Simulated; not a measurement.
## linear Al chain: how converged is the conductance?

How cheap may the settings be?

Method: DFT PBE, plane waves, PAW; relaxation of a chain's period, in the first sound run; inputs show where later runs differ.

### 1. Starting point

The cell holds 1 atom: 1 Al. Its edges and angles: a = 7.500 Å, b = 7.500 Å, c = 2.251 Å, α = 90.0°, β = 90.0°, γ = 90.0°. Vacuum lies along a and b. The structure's axis is c.

### 2. The relaxed wire

Band widths follow the bond lengths, so the chain is relaxed first. The atoms and the third cell vector are free; the box across stays fixed as vacuum. Moments are seeded so that a magnetic state can form if it lies lower. A Fermi-Dirac smearing is set since the result may be a metal. The pressure printed is a third of the stress's trace over the whole box, vacuum included; only the stress along the axis is relaxed.

input.yaml reads:

```yaml
crystal:
  lattice:
    - [7.5, 0.0, 0.0]
    - [0.0, 7.5, 0.0]
    - [0.0, 0.0, 2.2506]
  atoms:
    - { symbol: Al, position: [0.5, 0.5, 0.0], spin: 0.5 }
magnetization:
  spin_polarized: true
kpoints:
  mp_grid: { grid: [1, 1, 36] }
scf:
  occupations: { method: fermi_dirac, width: 0.05 }
hamiltonian:
  xc: pbe
relax:
  cell: { fix: [a, b, alpha, beta, gamma] }
  max_steps: 60
```

The run is started by

```console
$ dft run input.yaml --threads 4 --pin off --max-ram 8192MiB --backend cpu --events-out ev --progress --plain --runs-dir out
```

Numbers of over 12 decimals in the logs are rounded to 6 here.

The log of the run:

```text
Engine: dft, aarch64-unknown-linux-gnu
Pseudopotentials: kind: paw
Pseudopotential: Al, paw, valence charge 3, recommended cutoff 420 eV (normal), Al.paw
Functional definition: PBE
  parameter kappa = 0.804
  parameter beta = 0.066725
  exchange = pbe_x(kappa = kappa, mu = beta*pi^2/3)
  correlation = pbe_c(beta = beta)
Crystal: 1 atoms, lattice volume = 126.596 Å³
Basis set: ecut = 420 eV, 2463 PW (Γ), exchange–correlation on 108×108×32 points (8 copies of the dense FFT grid, shifted against one another)
Bands: 6, of which v1, the nominal top of the filled ones, is band 2 counted from 1 (1 counted from 0)
Symmetry: 16 space group operations
Space group: P4/mmm (ITA 123), of the structure as read, at distance tolerance 5.0e-5 Å
Magnetic group: BNS 123.339 (UNI 999), of the structure as read, at distance tolerance 5.0e-5 Å
k-points: 19 of 36
Non-local potential: Al, projectors of the file, l = 0: 2, l = 1: 2, l = 2: 1
PAW form: soft (Blöchl's): semilocal exchange-correlation on the pseudo side does not see the compensation charge
PAW one-centre angular grid: Al, 110 points (default); XC on 64 Gauss nodes
Initial density: superposition of atomic densities (neutral atoms: chi_scale 0, normalization atom)
Starting moments: Σ|m| = 0.5 μB on 1 of 1 site
Initial wavefunctions: pseudopotential atomic-orbital guess
Functional: x = pbe(κ = 0.804, μ = 0.219515), c = pbe(β = 0.066725)
SCF iter   1: F=—  HF=-535.624706 eV  |F-HF|=—  |Δ(HF+E_count)|=         —  Δρ=1.09e-2 (↑8.44e-3 ↓1.09e-2)  dr2=6.71e-1  dr2_m=7.73e-3  M=0.274 μB ∫|m|=0.274 μB  β_m=0.30  ethr=3.10e-3  ⟨swp⟩=6.4  Hψ=2669  notcnv=0
preconditioner: auto → LDOS  [metal: Δε(μ)=0.097 eV  Ē_g=7.841 eV  σ=0.050 eV  W_gap=0.45  n_scr=8 (ndim 8)  ℏωp=5.5 eV  f_vac=0.381  D(μ)=1.32/eV (n_scr^D=8)]
spin=Collinear: LDOS preconditioning applied to the charge; magnetization (m = ρ↑ − ρ↓) channel mixes plain (no charge-response kernel on spin).
SCF iter   2: F=—  HF=-535.526384 eV  |F-HF|=—  |Δ(HF+E_count)|=   9.83e-2  Δρ=8.03e-3 (↑6.17e-3 ↓8.03e-3)  dr2=3.74e-1  dr2_m=4.78e-3  M=0.243 μB ∫|m|=0.243 μB  β_m=0.30  ethr=3.10e-3  ⟨swp⟩=2.1  Hψ=640  notcnv=0  defer=16
preconditioner: auto → none  [insulator: Δε(μ)=0.147 eV  Ē_g=7.954 eV  σ=0.050 eV  W_gap=0.62  n_scr=8 (ndim 8)  ℏωp=5.7 eV  f_vac=0.414  D(μ)=1.18/eV (n_scr^D=8)  ε∞_Penn≈1.5]
SCF iter   3: F=—  HF=-535.378825 eV  |F-HF|=—  |Δ(HF+E_count)|=   1.48e-1  Δρ=3.21e-3 (↑3.21e-3 ↓2.73e-3)  dr2=1.39e-2  dr2_m=2.96e-3  M=0.213 μB ∫|m|=0.213 μB  β_m=0.30  ethr=3.10e-3  ⟨swp⟩=2.4  Hψ=434  notcnv=0  defer=16
SCF iter   4: F=—  HF=-535.403593 eV  |F-HF|=—  |Δ(HF+E_count)|=   2.48e-2  Δρ=1.80e-3 (↑1.57e-3 ↓1.80e-3)  dr2=4.56e-3  dr2_m=1.72e-3  M=0.195 μB ∫|m|=0.196 μB  β_m=0.30  ethr=4.63e-4  ⟨swp⟩=2.8  Hψ=472  notcnv=0  defer=19
SCF iter   5: F=—  HF=-535.410619 eV  |F-HF|=—  |Δ(HF+E_count)|=   7.03e-3  Δρ=9.94e-4 (↑9.94e-4 ↓9.35e-4)  dr2=2.63e-5  dr2_m=1.08e-3  M=0.178 μB ∫|m|=0.180 μB  β_m=0.30  ethr=1.52e-4  ⟨swp⟩=2.8  Hψ=410  notcnv=0  defer=19
SCF iter   6: F=—  HF=-535.411877 eV  |F-HF|=—  |Δ(HF+E_count)|=   1.26e-3  Δρ=7.82e-4 (↑7.82e-4 ↓7.74e-4)  dr2=2.64e-6  dr2_m=7.02e-4  M=0.164 μB ∫|m|=0.166 μB  β_m=0.30  ethr=8.77e-7  ⟨swp⟩=2.4  Hψ=376  notcnv=0  defer=19
SCF iter   7: F=—  HF=-535.412770 eV  |F-HF|=—  |Δ(HF+E_count)|=   8.93e-4  Δρ=6.45e-4 (↑6.39e-4 ↓6.45e-4)  dr2=3.36e-7  dr2_m=4.79e-4  M=0.151 μB ∫|m|=0.153 μB  β_m=0.30  ethr=8.81e-8  ⟨swp⟩=2.1  Hψ=383  notcnv=0  defer=19
Mixer restart at iter 7: flushing history
spin-set hold released at iteration 7 (site moments contracting): the magnetisation degrees of freedom join the quasi-Newton model from the next iteration; the mixer history was flushed
SCF iter   8: F=—  HF=-535.413443 eV  |F-HF|=—  |Δ(HF+E_count)|=   6.73e-4  Δρ=5.44e-4 (↑5.43e-4 ↓5.44e-4)  dr2=3.16e-8  dr2_m=3.42e-4  M=0.138 μB ∫|m|=0.140 μB  β_m=0.43  ethr=1.12e-8  ⟨swp⟩=2.8  Hψ=317  notcnv=0  defer=19
SCF iter   9: F=—  HF=-535.415368 eV  |F-HF|=—  |Δ(HF+E_count)|=   1.92e-3  Δρ=2.97e-4 (↑2.97e-4 ↓2.96e-4)  dr2=1.81e-8  dr2_m=1.02e-4  M=0.085 μB ∫|m|=0.088 μB  β_m=0.44  ethr=1.05e-9  ⟨swp⟩=4.1  Hψ=482  notcnv=0  defer=19
SCF iter  10: F=—  HF=-535.416627 eV  |F-HF|=—  |Δ(HF+E_count)|=   1.26e-3  Δρ=1.36e-4 (↑1.29e-4 ↓1.36e-4)  dr2=1.77e-6  dr2_m=2.02e-5  M=0.033 μB ∫|m|=0.034 μB  β_m=0.73  ethr=6.03e-10  ⟨swp⟩=5.1  Hψ=471  notcnv=0  defer=19
SCF iter  11: F=—  HF=-535.416830 eV  |F-HF|=—  |Δ(HF+E_count)|=   2.03e-4  Δρ=1.97e-5 (↑1.97e-5 ↓1.51e-5)  dr2=1.67e-7  dr2_m=3.40e-7  M=-0.003 μB ∫|m|=0.003 μB  β_m=0.69  ethr=6.03e-10  ⟨swp⟩=5.2  Hψ=504  notcnv=0  defer=19
SCF iter  12: F=—  HF=-535.416832 eV  |F-HF|=—  |Δ(HF+E_count)|=   2.17e-6  Δρ=3.53e-6 (↑3.53e-6 ↓3.41e-6)  dr2=8.39e-10  dr2_m=1.38e-8  M=0.000 μB ∫|m|=0.000 μB  β_m=0.84  ethr=6.03e-10  ⟨swp⟩=4.9  Hψ=563  notcnv=0
SCF iter  13: F=—  HF=-535.416832 eV  |F-HF|=—  |Δ(HF+E_count)|=   4.98e-8  Δρ=1.21e-6 (↑1.21e-6 ↓1.12e-6)  dr2=2.81e-10  dr2_m=1.56e-9  M=-0.000 μB ∫|m|=0.000 μB  β_m=0.92  ethr=2.80e-11  ⟨swp⟩=4.0  Hψ=506  notcnv=0
SCF iter  14: F=—  HF=-535.416832 eV  |F-HF|=—  |Δ(HF+E_count)|=   1.98e-8  Δρ=7.04e-8 (↑6.98e-8 ↓7.04e-8)  dr2=8.45e-14  dr2_m=5.69e-12  M=-0.000 μB ∫|m|=0.000 μB  β_m=0.96  ethr=9.38e-12  ⟨swp⟩=3.8  Hψ=473  notcnv=0
SCF iter  15: F=-535.416832 eV  HF=-535.416832 eV  |F-HF|=5.68e-13  |Δ(HF+E_count)|=  6.82e-11  Δρ=9.60e-9 (↑9.60e-9 ↓8.72e-9)  dr2=9.71e-15  dr2_m=9.65e-14  M=-0.000 μB ∫|m|=0.000 μB  ethr=1.00e-12  ⟨swp⟩=2.0  Hψ=381  notcnv=0
WARN: the starting moments were not kept: the SCF closed with an absolute magnetisation of 2.1e-6 μB, where they sum to 0.5 μB in size (1 site). That is at most 0.1 of that sum. Measured as dr2_m measures the in/out step, that magnetisation stands 3.4e-13 eV from none, at or under the dr2_threshold of 1.0e-7 eV: it is no larger than a step whose dr2_m would equal this threshold. The system may hold no moment; this SC [...]
SCF 1 converged in 15 iterations: F = -535.416832 eV  dr2 = 9.71e-15
  greatest PAW one-centre occupation: 0.508 electrons in one spin orbital (limit 2), on the Al atom at site 0 (counted from 0), in its partial waves of l = 0
relax step   1: F+E_penalty+E_count = -535.41683240 eV  Δ(F+E_penalty+E_count) = +0.000e0 eV  max|allowed force component| = 0.000e0 eV/Å  Δτ_max = 0.0000 Å  P = +2.042 GPa  Ω = 126.596 Å³  fix = [a, b, alpha, beta, gamma]  reactions: a +0.205, b +0.205 GPa  (15 SCF iters, dr2 threshold 1.00e-7 eV, accepted)
Crystal: 1 atoms, lattice volume = 132.127 Å³
[...]
SCF iter   5: F=-535.565011 eV  HF=-535.565011 eV  |F-HF|=1.84e-7  |Δ(HF+E_count)|=   6.21e-7  Δρ=5.98e-6 (↑5.98e-6 ↓5.79e-6)  dr2=1.58e-9  dr2_m=4.24e-8  M=-0.002 μB ∫|m|=0.002 μB  β_m=0.86  ethr=3.33e-9  ⟨swp⟩=4.2  Hψ=535  notcnv=0
iter 6 did not close the SCF: its close was put off for a magnetic moment that had not settled (scf_convergence_deferred on its scf_iter line)
SCF iter   6: F=-535.565012 eV  HF=-535.565012 eV  |F-HF|=3.59e-8  |Δ(HF+E_count)|=   5.72e-7  Δρ=3.15e-6 (↑2.08e-6 ↓3.15e-6)  dr2=3.36e-9  dr2_m=8.02e-9  M=-0.001 μB ∫|m|=0.001 μB  β_m=0.93  ethr=5.27e-11  ⟨swp⟩=1.2  Hψ=711  notcnv=0
iter 7 did not close the SCF: its close was put off for a magnetic moment that had not settled (scf_convergence_deferred on its scf_iter line)
SCF iter   7: F=-535.565012 eV  HF=-535.565012 eV  |F-HF|=6.39e-9  |Δ(HF+E_count)|=   1.09e-7  Δρ=1.09e-6 (↑1.09e-6 ↓1.05e-6)  dr2=2.29e-11  dr2_m=1.41e-9  M=-0.000 μB ∫|m|=0.000 μB  β_m=0.96  ethr=5.27e-11  ⟨swp⟩=1.0  Hψ=698  notcnv=0
SCF iter   8: F=-535.565012 eV  HF=-535.565012 eV  |F-HF|=1.55e-11  |Δ(HF+E_count)|=   2.32e-8  Δρ=1.23e-7 (↑1.23e-7 ↓8.24e-8)  dr2=5.88e-11  dr2_m=1.91e-12  M=0.000 μB ∫|m|=0.000 μB  ethr=1.00e-12  ⟨swp⟩=1.0  Hψ=762  notcnv=0
the starting moments were not kept: the SCF closed with an absolute magnetisation of 2.8e-6 μB, where they sum to 0.5 μB in size (1 site). That is at most 0.1 of that sum. Measured as dr2_m measures the in/out step, that magnetisation stands 6.0e-13 eV from none, at or under the dr2_threshold of 1.0e-7 eV: it is no larger than a step whose dr2_m would equal this threshold.
SCF 3 converged in 8 iterations: F = -535.565012 eV  dr2 = 5.88e-11
  greatest PAW one-centre occupation: 0.486 electrons in one spin orbital (limit 2), on the Al atom at site 0 (counted from 0), in its partial waves of l = 0
relax step   3: F+E_penalty+E_count = -535.56501172 eV  Δ(F+E_penalty+E_count) = -2.018e-2 eV  max|allowed force component| = 0.000e0 eV/Å  Δτ_max = 0.0000 Å  P = +0.280 GPa  Ω = 134.939 Å³  energy of the carried Pulay correction = -4.887e-4 eV  fix = [a, b, alpha, beta, gamma]  reactions: a +0.201, b +0.201 GPa  (8 SCF iters, dr2 threshold 1.00e-7 eV, accepted)
[...]
relax step   4: F+E_penalty+E_count = -535.56621365 eV  Δ(F+E_penalty+E_count) = -1.202e-3 eV  max|allowed force component| = 0.000e0 eV/Å  Δτ_max = 0.0000 Å  P = +0.136 GPa  Ω = 135.855 Å³  energy of the carried Pulay correction = -5.407e-4 eV  fix = [a, b, alpha, beta, gamma]  reactions: a +0.200, b +0.200 GPa  (8 SCF iters, dr2 threshold 1.00e-7 eV, accepted)
Basis set: ecut = 420 eV, 2633 PW (Γ), exchange–correlation on 108×108×36 points (8 copies of the dense FFT grid, shifted against one another)
Initial wavefunctions: pseudopotential atomic-orbital guess (no wavefunctions were taken with the density)
iter 1 solved again at ethr=1.05e-6 eV; its pass at ethr=3.10e-3 eV (dr2=3.16e-5 eV) is discarded
SCF iter   1: F=—  HF=-535.567335 eV  |F-HF|=—  |Δ(HF+E_count)|=         —  Δρ=2.57e-5 (↑2.57e-5 ↓2.57e-5)  dr2=3.53e-7  dr2_m=1.05e-13  M=0.000 μB ∫|m|=0.000 μB  β_m=0.30  ethr=1.05e-6  ⟨swp⟩=2.7  Hψ=3252  notcnv=0
preconditioner: auto → none  [insulator: Δε(μ)=0.167 eV  Ē_g=7.089 eV  σ=0.050 eV  W_gap=0.68  n_scr=8 (ndim 8)  ℏωp=5.5 eV  f_vac=0.475  D(μ)=1.27/eV (n_scr^D=8)  ε∞_Penn≈1.6]
SCF iter   2: F=—  HF=-535.567338 eV  |F-HF|=—  |Δ(HF+E_count)|=   3.63e-6  Δρ=1.82e-5 (↑1.82e-5 ↓1.82e-5)  dr2=1.68e-7  dr2_m=8.60e-14  M=0.000 μB ∫|m|=0.000 μB  β_m=0.62  ethr=1.18e-8  ⟨swp⟩=2.1  Hψ=284  notcnv=0
SCF iter   3: F=—  HF=-535.567347 eV  |F-HF|=—  |Δ(HF+E_count)|=   9.00e-6  Δρ=9.76e-7 (↑9.75e-7 ↓9.76e-7)  dr2=1.19e-9  dr2_m=2.92e-14  M=0.000 μB ∫|m|=0.000 μB  β_m=0.72  ethr=5.60e-9  ⟨swp⟩=2.0  Hψ=294  notcnv=0
SCF iter   4: F=—  HF=-535.567347 eV  |F-HF|=—  |Δ(HF+E_count)|=   7.01e-9  Δρ=5.63e-8 (↑5.54e-8 ↓5.63e-8)  dr2=2.69e-11  dr2_m=1.82e-14  M=0.000 μB ∫|m|=0.000 μB  β_m=0.71  ethr=3.96e-11  ⟨swp⟩=2.0  Hψ=290  notcnv=0
SCF iter   5: F=—  HF=-535.567347 eV  |F-HF|=—  |Δ(HF+E_count)|=   8.54e-9  Δρ=4.53e-8 (↑4.53e-8 ↓4.53e-8)  dr2=2.73e-11  dr2_m=1.34e-14  M=0.000 μB ∫|m|=0.000 μB  β_m=0.71  ethr=1.00e-12  ⟨swp⟩=8.1  Hψ=946  notcnv=0
SCF iter   6: F=-535.567347 eV  HF=-535.567347 eV  |F-HF|=3.41e-12  |Δ(HF+E_count)|=  1.34e-10  Δρ=2.67e-8 (↑2.56e-8 ↓2.67e-8)  dr2=6.45e-12  dr2_m=8.51e-15  M=0.000 μB ∫|m|=0.000 μB  ethr=1.00e-12  ⟨swp⟩=4.0  Hψ=818  notcnv=0
the starting moments were not kept: the SCF closed with an absolute magnetisation of 1.1e-6 μB, where they sum to 0.5 μB in size (1 site). That is at most 0.1 of that sum. Measured as dr2_m measures the in/out step, that magnetisation stands 8.9e-14 eV from none, at or under the dr2_threshold of 1.0e-11 eV: it is no larger than a step whose dr2_m would equal this threshold.
SCF 5 converged in 6 iterations: F = -535.567347 eV  dr2 = 6.45e-12
relax step   5: F+E_penalty+E_count = -535.56734720 eV  Δ(F+E_penalty+E_count) = -1.134e-3 eV  max|allowed force component| = 0.000e0 eV/Å  Δτ_max = 0.0000 Å  P = +0.147 GPa  Ω = 135.855 Å³  fix = [a, b, alpha, beta, gamma]  reactions: a +0.206, b +0.206 GPa  stress off target by 2.88e-2 GPa on what of the cell is left free  SCF on the basis re-selected at this cell (its energy is not comparable with the rows above)  (6 SCF iters)
basis re-selected at this cell: Δ(F+E_penalty+E_count) = -1.134e-3 eV, ΔP = +0.011 GPa vs the last step (what re-selecting the basis moved, of the pressure what is left beyond the Pulay correction that the steps carried, after the strain that the cell walked since its last selection, with what the two solves' SCF thresholds leave and, on support functions, any second-order correction that the steps lacked; it is no measure of the basis error at this ecutwfc). The dense FFT grid was sized anew with the basis: this SCF ran on 54×54×18 points, the steps before it on 54×54×16, so part of this shift can come from that change (see relax.cell in the input reference). [rest of the remark cut]
SCF converged after 6 iterations
Magnetization: 0.0000 μB (1.5000 up, 1.5000 down)
Absolute magnetization: 0.0000 μB (∫|ρ↑−ρ↓|, with the PAW one-centre terms)
Spin contamination: 0.0000 ħ² per cell (⟨S²⟩ above its minimum at these occupations)
Per-site moments (μB) at R_I (Å): [(1.7908568646591166e-7, 0.996267)]
Free energy (F): -535.567347 eV
Harris-Foulkes:  -535.567347 eV  (|F-HF|=3.41e-12)
Internal energy: -535.556339 eV  (E = F + TS)
E sigma→0 (E₀):  -535.561843 eV
Entropy (-TS):   -0.011008 eV (-11.008 meV/atom)
Fermi energy:    -2.517210 eV
--- Per-component energies (eV) ---
  E_band       = -16.705831
  E_kinetic    = 19.220523
  E_local      = -73.565392  (includes V_loc(G=0)·N_el)
  E_nonlocal   = 11.198133
  E_hartree    = 27.592665
  E_xc         = -36.813498
  E_vxc        = -24.965564  (∫ρ·V_xc dr)
  E_paw        = -467.448410  (= ΣΔE_a)
  E_vpaw       = -3.778875  (= ΣTr[D̂ρ^β])
  E_aug_tail   = -0.000002  (compensation charges beyond the density's cutoff)
  E_ewald      = -15.740358
  E_smearing   = -0.011008  (= −TS)
  E_closure    = -0.000000  (closes the sum)
  Σ components = -535.567347   (vs F -535.567347, Δ=0.00e0)
--- Forces (eV/Å), atoms counted from 1 ---
  atom   1  Al     0.00000000    -0.00000000     0.00000000
  max |Σ_I F_I| component: 1.97e-31 eV/Å
--- Stress (GPa, compression-positive) ---
        0.205513       0.000000       0.000000
        0.000000       0.205513       0.000000
        0.000000       0.000000       0.028842
  P = ⅓ Tr σ = 0.1466 GPa (1.466 kbar)
--- Relaxed structure (4 steps of the walk, 4 accepted, 1 SCFs on fresh bases) ---
  F+E_penalty+E_count = -535.56734720 eV   max|allowed force component| = 0.000e0 eV/Å   (the final SCF, on the basis selected at the relaxed cell)
  cell:  # Å, volume = 135.8546 Å³
    - [7.5, 0.0, 0.0]
    - [0.0, 7.5, 0.0]
    - [0.0, 0.0, 2.415193]
  atoms:
    - { symbol: Al, position: [0.5, 0.5, 0.0] }
```

Wall time 3.5 s (4 threads of Arm Neoverse V2, shared host); peak memory 0.35 GiB.

The steps of the relaxation:

| step | energy less that of the first step (eV) | largest force component (eV/Å) | pressure (GPa) | volume (Å³) |
| --- | --- | --- | --- | --- |
| 1 | 0.0000 | 0.0000 | 2.04 | 126.60 |
| 2 | -0.1280 | 0.0000 | 0.78 | 132.13 |
| 3 | -0.1482 | 0.0000 | 0.28 | 134.94 |
| 4 | -0.1494 | 0.0000 | 0.14 | 135.85 |
| 5* | -0.1505 | 0.0000 | 0.15 | 135.85 |

Relaxation steps marked * repeat the geometry before them on a plane-wave basis chosen anew for their cell, so energy and pressure can jump there.

```
cell as run  before  after  change
      c (Å)   2.251  2.415  +7.3 %
```

The relaxed structure:

```xyz
1
Lattice="7.5000 0.0000 0.0000 0.0000 7.5000 0.0000 0.0000 0.0000 2.4152" Properties=species:S:1:pos:R:3
Al    3.7500    3.7500    0.0000
```

This step gave:

| Quantity | Value |
| --- | --- |
| energy at zero smearing | -535.5618 eV |
| cell length along the wire | 2.415 Å |

The cell's length comes to 2.415 Å with no moment.

(Continued in part 2 of 4.)

[Logs are printed without paths, hosts, clocks, repeated set-up lines and the standing remarks that a program may print on its own settings, such as how far it seeks lower states.]

[Hosts, paths, dates, database ids (printed as entryN), source tags and the programs' standing remarks are cut or masked in the printed files.]
